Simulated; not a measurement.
# NiSe: the cost of one run

Method: DFT, PBE, with U = 6.99 eV and J = 0.38 eV on Ni d, spin-orbit coupling, plane waves, PAW.

### Step 1. The structure

Cell: a = 3.630 Å, b = 3.630 Å, c = 3.630 Å, α = 60.00°, β = 60.00°, γ = 60.00°. Nearest neighbours (Å): Ni1: 6 Se at 2.51 to 2.63; Se2: 6 Ni at 2.51 to 2.63.

The coordinates stand in the input below.

The first density is read from a saved solution for the starting cell.

### Step 2. The relaxation

input.yaml

```yaml
crystal:
  lattice:
    - [0.0, 2.56649823, 2.56649823]
    - [2.56649823, 0.0, 2.56649823]
    - [2.56649823, 2.56649823, 0.0]
  atoms:
    - { symbol: Ni, position: [0.013748611, 0.972723741, 0.008681304] }
    - { symbol: Se, position: [0.502544522, 0.500141679, 0.496626502] }
kpoints:
  mp_grid: { grid: [6, 6, 6], shift: [0.0, 0.0, 0.0] }
magnetization:
  noncollinear: true
  spin_orbit: true
scf:
  occupations: { method: fermi_dirac }
  lower_state_search: "off"
hamiltonian:
  pseudopotentials: { kind: paw_fr }
  xc: pbe
  hubbard:
    projectors: all-electron-ortho-atomic
    sites: [{ species: Ni, l: d, u: 6.99, j: 0.38 }]
basis:
  ecutwfc: 420
  fft_grid_basis: typed
relax:
  max_steps: 40
output:
  forces: true
  stress: true
  eigenvalues: true
  bader: true
  populations: true
  elf: true
  write_potential: true
  volumetric_format: npy
  dos:
    e_range: [-12, 8]
    de: 0.05
    projected: { site_lists: { Ni: [Ni], Se: [Se] } }
    method: { smearing: { sigma: 0.1, scheme: gaussian } }
checkpoint:
  read: saved_state
```

Run with:

```
> dft run input.yaml --threads 2 --pin off --max-ram 3584MiB --backend cpu --events-out ev --progress --plain --runs-dir out
```

Q: Estimate wall time and peak memory on 2 threads of Intel Xeon 6975P-C (Granite Rapids), shared host.

About 55 s, with a peak of 0.85 GiB.
